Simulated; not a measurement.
# WO2: energy against volume, part 3 of 4

The task, for WO2: follow energy and moments against volume.

DFT PBE+U, scalar-relativistic, plane waves, PAW. Earlier steps stand in the parts before.

## (6) V/V0 = 1.04, start: ferromagnetic

File input.yaml:

```yaml
crystal:
  lattice:
    - [4.7854198862, 0.0, 0.0]
    - [0.0, 4.7854198862, 0.0]
    - [0.0, 0.0, 3.3082886049]
  atoms:
    - { symbol: W, position: [0.0, 0.0, 0.0], spin: 1.0 }
    - { symbol: W, position: [0.5, 0.5, 0.5], spin: 1.0 }
    - { symbol: O, position: [0.3021617982, 0.3021617982, 0.0] }
    - { symbol: O, position: [0.6978382018, 0.6978382018, 0.0] }
    - { symbol: O, position: [0.8021617982, 0.1978382018, 0.5] }
    - { symbol: O, position: [0.1978382018, 0.8021617982, 0.5] }
basis:
  ecutwfc: 420
kpoints:
  mp_grid: { grid: [6, 6, 8] }
hamiltonian:
  xc: pbe
  hubbard: { sites: [{ species: W, l: d, u_eff: 6.2 }] }
scf:
  occupations: { method: gaussian, width: 0.02 }
output:
  forces: true
  stress: true
  eigenvalues: true
  populations: true
magnetization:
  spin_polarized: true
```

Started as:

```
> dft run input.yaml --threads 1 --pin off --max-ram 2560MiB --backend cpu --events-out ev --progress --plain --runs-dir out
```

The log of the run:

```text
Warning: RAYON_NUM_THREADS=1 ignored (pool sized by the plan → 1); use --threads N
W: projections on atomic orbitals take those of the free atom [Kr 4d10 4f14] 5s2 5p6 5d4 6s2, of charge +0.00 (hamiltonian.pseudopotentials.projection_atoms); the dataset's partial waves leave at most 6.5e-5 of an orbital's norm unspanned inside its sphere
O: projections on atomic orbitals take those of the free atom [He] 2s2 2p4, of charge +0.00 (hamiltonian.pseudopotentials.projection_atoms); the dataset's partial waves leave at most 1.9e-8 of an orbital's norm unspanned inside its sphere
Engine: dft, x86_64-unknown-linux-gnu
Pseudopotentials: kind: paw
Pseudopotential: W, paw, valence charge 14, recommended cutoff 420 eV (normal), W.paw
Pseudopotential: O, paw, valence charge 6, recommended cutoff 420 eV (normal), O.paw
Functional definition: PBE
  parameter kappa = 0.804
  parameter beta = 0.06672455060314922
  exchange = pbe_x(kappa = kappa, mu = beta*pi^2/3)
  correlation = pbe_c(beta = beta)
Crystal: 6 atoms, lattice volume = 75.761 Å³
Basis set: ecut = 420 eV, 1491 PW (Γ), exchange–correlation on 64×64×48 points (8 copies of the dense FFT grid, shifted against one another)
Bands: 33, of which v1, the nominal top of the filled ones, is band 26 counted from 1 (25 counted from 0)
Symmetry: 16 space group operations
Space group: P42/mnm (ITA 136), of the structure as read, at distance tolerance 4.2e-5 Å
Magnetic group: BNS 136.495 (UNI 1155), of the structure as read, at distance tolerance 4.2e-5 Å
k-points: 50 of 288
Non-local potential: W, projectors of the file, l = 0: 3, l = 1: 2, l = 2: 2, l = 3: 1
Non-local potential: O, projectors of the file, l = 0: 2, l = 1: 2, l = 2: 1
PAW form: soft (Blöchl's): semilocal exchange-correlation on the pseudo side does not see the compensation charge
PAW one-centre angular grid: W, 590 points (default); XC on 64 Gauss nodes
PAW one-centre angular grid: O, 110 points (default); XC on 64 Gauss nodes
Initial density: superposition of atomic densities (chi_scale 0.1, normalization cell, long waves kept (reshape's long-wave potential 0.00 eV rms))
Starting moments: Σ|m| = 2 μB on 2 of 6 sites
Initial wavefunctions: pseudopotential atomic-orbital guess
Functional: x = pbe(κ = 0.804, μ = 0.2195149727645171), c = pbe(β = 0.06672455060314922)
SCF iter   1: F=—  HF=-23027.691646 eV  |F-HF|=—  |Δ(HF+E_count)|=         —  Δρ=7.43e-2 (↑6.07e-2 ↓7.43e-2)  dr2=1.26e1  dr2_m=6.41e-1  M=3.993 μB ∫|m|=4.037 μB  β_m=1.00  ethr=3.10e-3  ⟨swp⟩=6.1  Hψ=13495  notcnv=0
preconditioner: auto → Kerker (q_TF=auto, 2.562 Å⁻¹)  [metal: Δε(μ)=0.009 eV  Ē_g=12.129 eV  σ=0.020 eV  W_gap=0.24  n_scr=18 (ndim 8)  ℏωp=25.6 eV  f_vac=0.000  D(μ)=6.56/eV (n_scr^D=72)]
spin=Collinear: Kerker preconditioning applied to the charge; magnetization (m = ρ↑ − ρ↓) channel mixes plain (no charge-response kernel on spin).
SCF iter   2: F=—  HF=-23027.625452 eV  |F-HF|=—  |Δ(HF+E_count)|=   6.62e-2  Δρ=3.59e-2 (↑2.88e-2 ↓3.59e-2)  dr2=3.18e0  dr2_m=6.27e-2  M=4.000 μB ∫|m|=4.497 μB  β_m=1.00  ethr=3.10e-3  ⟨swp⟩=2.1  Hψ=6688  notcnv=0  defer=145
preconditioner: auto → Resta (q_TF=auto, 2.562 Å⁻¹)  ε∞=5.7  [insulator: Δε(μ)=0.020 eV  Ē_g=11.803 eV  σ=0.020 eV  W_gap=0.51  n_scr=18 (ndim 8)  ℏωp=25.6 eV  f_vac=0.000  D(μ)=1.18/eV (n_scr^D=4)  ε∞_Penn≈5.7]
spin=Collinear: Resta preconditioning applied to the charge; magnetization (m = ρ↑ − ρ↓) channel mixes plain (no charge-response kernel on spin).
SCF iter   3: F=—  HF=-23027.923061 eV  |F-HF|=—  |Δ(HF+E_count)|=   2.98e-1  Δρ=1.90e-2 (↑1.90e-2 ↓1.61e-2)  dr2=3.21e-1  dr2_m=1.75e-2  M=4.000 μB ∫|m|=4.774 μB  β_m=1.00  ethr=3.10e-3  ⟨swp⟩=2.1  Hψ=5655  notcnv=0  defer=159
SCF iter   4: F=—  HF=-23028.407665 eV  |F-HF|=—  |Δ(HF+E_count)|=   4.85e-1  Δρ=5.57e-3 (↑5.57e-3 ↓5.14e-3)  dr2=5.80e-2  dr2_m=3.45e-3  M=4.000 μB ∫|m|=4.885 μB  β_m=1.00  ethr=6.16e-4  ⟨swp⟩=2.6  Hψ=5634  notcnv=0  defer=158
SCF iter   5: F=—  HF=-23028.695372 eV  |F-HF|=—  |Δ(HF+E_count)|=   2.88e-1  Δρ=3.09e-3 (↑3.09e-3 ↓2.25e-3)  dr2=1.20e-2  dr2_m=1.70e-3  M=4.000 μB ∫|m|=4.954 μB  β_m=0.30  ethr=1.11e-4  ⟨swp⟩=2.6  Hψ=5810  notcnv=0  defer=154
Mixer restart at iter 5: flushing history
spin-set hold released at iteration 5 (site moments contracting): the magnetisation degrees of freedom join the quasi-Newton model from the next iteration; the mixer history was flushed
SCF iter   6: F=—  HF=-23028.858517 eV  |F-HF|=—  |Δ(HF+E_count)|=   1.63e-1  Δρ=3.62e-3 (↑3.62e-3 ↓2.03e-3)  dr2=1.07e-2  dr2_m=2.29e-3  M=4.000 μB ∫|m|=4.955 μB  β_m=0.65  ethr=2.32e-5  ⟨swp⟩=2.2  Hψ=4358  notcnv=0  defer=153
SCF iter   7: F=—  HF=-23029.114571 eV  |F-HF|=—  |Δ(HF+E_count)|=   2.56e-1  Δρ=4.37e-3 (↑4.37e-3 ↓1.53e-3)  dr2=8.25e-3  dr2_m=3.79e-3  M=4.000 μB ∫|m|=4.857 μB  β_m=0.82  ethr=2.06e-5  ⟨swp⟩=3.3  Hψ=7448  notcnv=0  defer=152
SCF iter   8: F=—  HF=-23029.151263 eV  |F-HF|=—  |Δ(HF+E_count)|=   3.67e-2  Δρ=4.37e-3 (↑4.37e-3 ↓4.70e-4)  dr2=1.28e-2  dr2_m=2.97e-3  M=4.000 μB ∫|m|=4.708 μB  β_m=0.91  ethr=1.59e-5  ⟨swp⟩=2.6  Hψ=6373  notcnv=0  defer=150
SCF iter   9: F=—  HF=-23029.184260 eV  |F-HF|=—  |Δ(HF+E_count)|=   3.30e-2  Δρ=2.33e-3 (↑1.35e-3 ↓2.33e-3)  dr2=7.84e-3  dr2_m=3.43e-4  M=4.000 μB ∫|m|=4.492 μB  β_m=0.85  ethr=1.59e-5  ⟨swp⟩=3.1  Hψ=7736  notcnv=0  defer=150
SCF iter  10: F=—  HF=-23029.183041 eV  |F-HF|=—  |Δ(HF+E_count)|=   1.22e-3  Δρ=8.57e-4 (↑8.57e-4 ↓5.45e-4)  dr2=7.86e-4  dr2_m=1.17e-4  M=4.000 μB ∫|m|=4.388 μB  β_m=0.92  ethr=1.51e-5  ⟨swp⟩=2.5  Hψ=5990  notcnv=0  defer=153
SCF iter  11: F=—  HF=-23029.183833 eV  |F-HF|=—  |Δ(HF+E_count)|=   7.92e-4  Δρ=5.52e-4 (↑5.52e-4 ↓2.91e-5)  dr2=1.80e-4  dr2_m=5.39e-5  M=4.000 μB ∫|m|=4.450 μB  β_m=0.94  ethr=1.51e-6  ⟨swp⟩=2.5  Hψ=6559  notcnv=0  defer=153
SCF iter  12: F=—  HF=-23029.184319 eV  |F-HF|=—  |Δ(HF+E_count)|=   4.86e-4  Δρ=6.73e-5 (↑6.73e-5 ↓9.27e-6)  dr2=3.08e-6  dr2_m=8.06e-7  M=4.000 μB ∫|m|=4.421 μB  β_m=0.97  ethr=3.47e-7  ⟨swp⟩=2.2  Hψ=5908  notcnv=0  defer=149
SCF iter  13: F=—  HF=-23029.184321 eV  |F-HF|=—  |Δ(HF+E_count)|=   2.00e-6  Δρ=1.56e-5 (↑1.56e-5 ↓5.80e-6)  dr2=1.07e-7  dr2_m=6.74e-8  M=4.000 μB ∫|m|=4.419 μB  β_m=0.98  ethr=5.92e-9  ⟨swp⟩=2.3  Hψ=5002  notcnv=0  defer=147
iter 14 met the thresholds in force, and the SCF goes on: an eigenvalue changes by 0.21 meV, over its tolerance of 0.06 meV (output.eigenvalues, Limitations)
SCF iter  14: F=-23029.184321 eV  HF=-23029.184321 eV  |F-HF|=1.61e-8  |Δ(HF+E_count)|=   1.79e-7  Δρ=5.30e-6 (↑5.30e-6 ↓1.31e-6)  dr2=1.45e-8  dr2_m=6.33e-9  M=4.000 μB ∫|m|=4.418 μB  β_m=0.99  ethr=1.92e-10  ⟨swp⟩=10.9  Hψ=14569  notcnv=0
SCF iter  15: F=-23029.184321 eV  HF=-23029.184321 eV  |F-HF|=1.89e-10  |Δ(HF+E_count)|=   4.42e-8  Δρ=6.12e-7 (↑6.12e-7 ↓1.90e-7)  dr2=4.36e-10  dr2_m=4.48e-11  M=4.000 μB ∫|m|=4.418 μB  ethr=2.79e-11  ⟨swp⟩=2.0  Hψ=11213  notcnv=0
SCF 1 converged in 15 iterations: F = -23029.184321 eV  dr2 = 4.36e-10
Symmetry: 4 space group operations
k-points: 104 of 288
Initial density: read from a saved state, or passed on in memory by an earlier SCF of this step, an earlier step, the calling program or the single point that the run made first
Starting moments: Σ|m| = 2 μB on 2 of 6 sites; this step starts from the density that it was given
Initial wavefunctions: those read from a saved state, or passed on in memory by an earlier step or the calling program
iter 1 solved again at ethr=1.00e-12 eV; its pass at ethr=1.92e-6 eV (dr2=4.31e-10 eV) is discarded
SCF iter   1: F=—  HF=-23029.184321 eV  |F-HF|=—  |Δ(HF+E_count)|=         —  Δρ=6.11e-7 (↑6.11e-7 ↓1.88e-7)  dr2=4.31e-10  dr2_m=4.51e-11  M=4.000 μB ∫|m|=4.418 μB  ethr=1.00e-12  ⟨swp⟩=1.0  Hψ=37119  notcnv=0
preconditioner: auto → Resta (q_TF=auto, 2.562 Å⁻¹)  ε∞=5.8  [insulator: Δε(μ)=0.687 eV  Ē_g=11.652 eV  σ=0.020 eV  W_gap=1.00  n_scr=18 (ndim 8)  ℏωp=25.6 eV  f_vac=0.026  D(μ)=0.00/eV (n_scr^D=0)  ε∞_Penn≈5.8]
spin=Collinear: Resta preconditioning applied to the charge; magnetization (m = ρ↑ − ρ↓) channel mixes plain (no charge-response kernel on spin).
SCF iter   2: F=—  HF=-23029.184321 eV  |F-HF|=—  |Δ(HF+E_count)|=   6.08e-7  Δρ=3.69e-5 (↑3.69e-5 ↓2.39e-5)  dr2=2.28e-6  dr2_m=9.34e-8  M=4.000 μB ∫|m|=4.418 μB  ethr=1.92e-6  ⟨swp⟩=1.0  Hψ=24537  notcnv=0
SCF iter   3: F=-23029.184321 eV  HF=-23029.184321 eV  |F-HF|=9.35e-9  |Δ(HF+E_count)|=   5.15e-7  Δρ=2.69e-6 (↑2.69e-6 ↓1.66e-6)  dr2=2.53e-9  dr2_m=2.20e-9  M=4.000 μB ∫|m|=4.418 μB  ethr=1.92e-10  ⟨swp⟩=1.7  Hψ=15283  notcnv=0
an SCF along what the orbitals of the run's state read of its open shells (or to have them read: on a GPU, or by another smearing), with 12 of the crystal's symmetry operations given up (104 k-points in place of 50), reached no lower state that the run goes on to. This is no proof of a minimum
SCF converged after 15 iterations
an eigenvalue changed by more than its tolerance at an iteration that met the thresholds in force, so the SCF went on 1 time: the last check found none over its tolerance
Magnetization: 4.0000 μB (28.0000 up, 24.0000 down)
Absolute magnetization: 4.4182 μB (∫|ρ↑−ρ↓|, with the PAW one-centre terms)
Spin contamination: 0.0608 ħ² per cell (⟨S²⟩ above its minimum at these occupations)
Per-site moments (μB) at R_I (Å): [(1.0716083717723088, 0.8435261625635404), (1.0716083717723084, 0.8435261625635404), (-0.036987743688579974, 0.8435261625635404), (-0.03698774368858015, 0.8435261625635404), (-0.03698774368857994, 0.8435261625635404), (-0.03698774368857996, 0.8435261625635404)]
Free energy (F): -23029.184321 eV
Harris-Foulkes:  -23029.184321 eV  (|F-HF|=1.89e-10)
Internal energy: -23029.184321 eV  (E = F + TS)
E sigma→0 (E₀):  -23029.184321 eV
Fermi energy:    12.152127 eV
--- Per-component energies (eV) ---
  E_band       = -436.251440
  E_kinetic    = 1588.893726
  E_local      = -3265.857051  (includes V_loc(G=0)·N_el)
  E_nonlocal   = 192.436635
  E_hartree    = 1146.245676
  E_xc         = -822.588870
  E_vxc        = -845.503236  (∫ρ·V_xc dr)
  E_hubbard    = 8.570071  (on-site DFT+U / exact-exchange correction)
  E_vhub       = -6.346304  (the Hubbard potential's part of the band-sum identity)
  E_paw        = -17756.961743  (= ΣΔE_a)
  E_vpaw       = -392.376623  (= ΣTr[D̂ρ^β])
  E_aug_tail   = 0.009863  (compensation charges beyond the density's cutoff)
  E_ewald      = -4119.932627
  E_smearing   = -0.000000  (= −TS)
  E_closure    = 0.000000  (closes the sum)
  Σ components = -23029.184321   (vs F -23029.184321, Δ=0.00e0)
--- Forces (eV/Å), atoms counted from 1 ---
  atom   1  W      0.00000000    -0.00000000     0.00000000
  atom   2  W      0.00000000     0.00000000     0.00000000
  atom   3  O     -0.00732048    -0.00732048     0.00000000
  atom   4  O      0.00732048     0.00732048     0.00000000
  atom   5  O     -0.00732048     0.00732048     0.00000000
  atom   6  O      0.00732048    -0.00732048     0.00000000
  max |Σ_I F_I| component: 1.73e-18 eV/Å
--- Stress (GPa, compression-positive) ---
       -7.971073       0.000000       0.000000
        0.000000      -7.971073       0.000000
        0.000000       0.000000      -9.418715
  P = ⅓ Tr σ = -8.4536 GPa (-84.536 kbar)
--- Band table (eV; the first three rows and the last of 100) ---
  k-point 0 ↑: bands = ["-64.1168", "-64.1147", "-28.5548", "-28.5548", "-28.4631", "-28.4631", "-28.1657", "-28.1419", "-7.9655", "-6.8217", "-6.1777", "-6.1777", "2.4976", "3.9197", "5.5464", "5.5464", "5.6730", "7.6636", "7.7622", "7.7622", "8.0022", "8.5840", "8.9254", "8.9376", "8.9376", "9.4083", "9.4083", "10.0050", "12.5081", "14.7512", "14.9855", "15.1452", "17.6200"]
  k-point 1 ↑: bands = ["-64.1157", "-64.1136", "-28.5489", "-28.5489", "-28.4631", "-28.4631", "-28.1918", "-28.1695", "-7.8359", "-6.7646", "-6.2168", "-6.2168", "2.7727", "4.1383", "5.3547", "5.3547", "5.8135", "6.8569", "7.3307", "7.9235", "7.9235", "8.2953", "8.2953", "9.1471", "9.2155", "9.8582", "10.1680", "10.1680", "12.4958", "14.9979", "15.2179", "15.2962", "17.2071"]
  k-point 2 ↑: bands = ["-64.1141", "-64.1117", "-28.5335", "-28.5335", "-28.4642", "-28.4642", "-28.2532", "-28.2348", "-7.4976", "-6.6478", "-6.3126", "-6.3126", "3.5204", "4.7113", "4.9653", "4.9653", "5.8390", "6.2252", "6.2660", "7.7053", "7.7053", "8.2690", "8.2690", "9.3743", "9.4170", "9.5537", "11.0095", "11.0095", "12.5844", "14.5932", "15.7643", "16.5440", "16.7125"]
  k-point 49 ↓: bands = ["-63.2224", "-63.2224", "-27.4275", "-27.4275", "-27.3611", "-27.3611", "-26.9359", "-26.9359", "-6.6426", "-6.6426", "-6.5061", "-6.5061", "5.2555", "5.2555", "6.1690", "6.1690", "6.5662", "6.5662", "7.5669", "7.5669", "8.8498", "8.8498", "9.3022", "9.3022", "14.8348", "14.8348", "15.8874", "15.8874", "16.4531", "16.4531", "17.2935", "17.2935", "18.2987"]
Occupation matrices written to <dir>
--- Löwdin populations: 6 sites ---
  site symbol       q [e]    m [muB]
     0      W     12.2869     2.0794
     1      W     12.2869     2.0794
     2      O      6.7912    -0.0536
     3      O      6.7912    -0.0536
     4      O      6.7912    -0.0536
     5      O      6.7912    -0.0536
  spilling = 0.005026 (of n_electrons = 52.000000)
```

Run time: 54 s. Hardware: 1 thread of Intel Xeon 6975P-C (Granite Rapids), shared host; peak memory 1.4 GiB.

Result: -3838.1974 eV/atom at zero smearing, pressure -8.45 GPa, largest force 0.010 eV/Å and a gap of 0.69 eV on the mesh. Site moments in spheres: W +1.07 (×2) μB; cell moment 4.00 μB.

[end of part 3 of 4]
